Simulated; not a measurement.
The calculation used DFT PBE, scalar-relativistic, plane waves, PAW. All cells share a 420 eV cutoff and Γ-centred k meshes spaced at most about 0.3 Å⁻¹ (about 0.25 or finer for metals, 2π included). No spin polarisation.

Temperature and zero-point effects are left out.

Compare these two cells of HfB5C2, each relaxed at this level.

1. Space group Immm (No. 71), orthorhombic, a = 3.055 Å, b = 6.460 Å, c = 7.768 Å. Around Hf lie 4 C at 2.36 Å, 12 B at 2.71–2.84 Å and 2 Hf at 3.05 Å; around B on a site of symmetry mmm lie 2 C at 1.44 Å; B on a site of symmetry m has 1 C at 1.54 Å, 2 B at 1.73 Å, 1 B at 2.22 Å, 3 Hf at 2.71–2.84 Å and 2 C at 2.81 Å; C has 1 B at 1.44 Å, 2 B at 1.54 Å and 2 Hf at 2.36 Å.

2. Space group Cm (No. 8), monoclinic, a = 5.166 Å, b = 3.251 Å, c = 7.827 Å, β = 101.8°. Hf is surrounded by 3 B at 2.24–2.31 Å, 6 B at 2.52–2.66 Å, 1 C at 2.57 Å, 2 C at 2.75 Å and 4 Hf at 3.05 Å; B on a site of symmetry m has 1 B at 1.75 Å, 2 B at 1.90 Å and 3 Hf at 2.24–2.31 Å; around B on a second site of symmetry m lie 1 C at 1.68 Å, 2 B at 1.83 Å, 2 C at 1.86 Å and 3 Hf at 2.59–2.66 Å; around B on a site of symmetry 1 lie 2 B at 1.62–1.63 Å, 3 C at 1.68–1.71 Å and 1 B at 1.83 Å; around C on its first site lie 5 B at 1.66–1.69 Å; 2 more sites not described.

**Question.** Which is lower in energy, and by how much?

**Answer.** Cell 2 is lower, by 33 meV/atom. Cell 1 has space group Immm (No. 71), 9.6 Å³/atom and no gap on its mesh; cell 2 has space group Cm (No. 8), 8.0 Å³/atom and no gap. Counting B or Hf atoms around C (for each partner element, those within 1.25 times its shortest distance or 1.15 times the sum of covalent radii, where it is the nearest in units of that sum or under 1.3; a slash parts the counts of unlike sites), cell 1 has C 5 and cell 2 has C 5/8. Cell 1 holds B–B chains (shortest 1.73 Å); cell 2 holds B–B nets (shortest 1.62 Å). The denser one is the lower, and pressure would at first widen the difference. Even the lower one lies +0.18 eV/atom against the reference forms of the elements (uncorrected), so neither is stable at this level. Both come from invented guesses.

Spin–orbit coupling, which can matter for Hf, is left out. Cells relaxed within their symmetry can be saddle points.
